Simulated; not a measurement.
Could Ba$_{2}$CaAs$_{2}$ exist in this structure?

Plane-wave DFT with scalar-relativistic PAW potentials. The crystal relaxes under PBEsol to P-3m1 with a = 5.296 Å, c = 6.907 Å, 33.55 Å³/atom. No spin polarisation. The structure is a made-up candidate, not known to be the stable one.

```yaml
crystal:
  lattice:
    - [5.29614, 0.00000, 0.00000]
    - [-2.64807, 4.58659, 0.00000]
    - [0.00000, 0.00000, 6.90663]
  atoms:
    - { symbol: Ba, position: [0.33333, 0.66667, 0.69963] }
    - { symbol: Ba, position: [0.66667, 0.33333, 0.30037] }
    - { symbol: Ca, position: [0.00000, 0.00000, 0.00000] }
    - { symbol: As, position: [0.33333, 0.66667, 0.19398] }
    - { symbol: As, position: [0.66667, 0.33333, 0.80602] }
```

**Question.** Test it against the elements, against displacements at the zone centre and against strain.

**Answer.**
- Energy over the elements: -1.036 eV/atom (PBEsol, standard states in the same functional, gases uncorrected)
- Optical modes at Γ: all 12 real, 68 to 153 cm⁻¹ (PBEsol, without the LO-TO term)
- Least eigenvalue of the elastic tensor: 3 GPa (PBEsol)

It passes all three tests. So it is a local minimum against everything tried and bound against the elements. Modes at other wave vectors, other structures and decomposition into other compounds weren't tested here.

Time and hardware: 6 timed runs behind this took 0.71 s to 11 min of wall time each (median 15 s), on 2 to 4 threads (processor not recorded). Among them: PBEsol cell relaxation (5 atoms), 25 s on 2 threads; PBEsol phonon run, 5.7 min on 2 threads; PBEsol elastic-constant run (5 atoms), 11 min on 2 threads. The times give a sense of scale, and aren't a controlled comparison. The program was a development build.
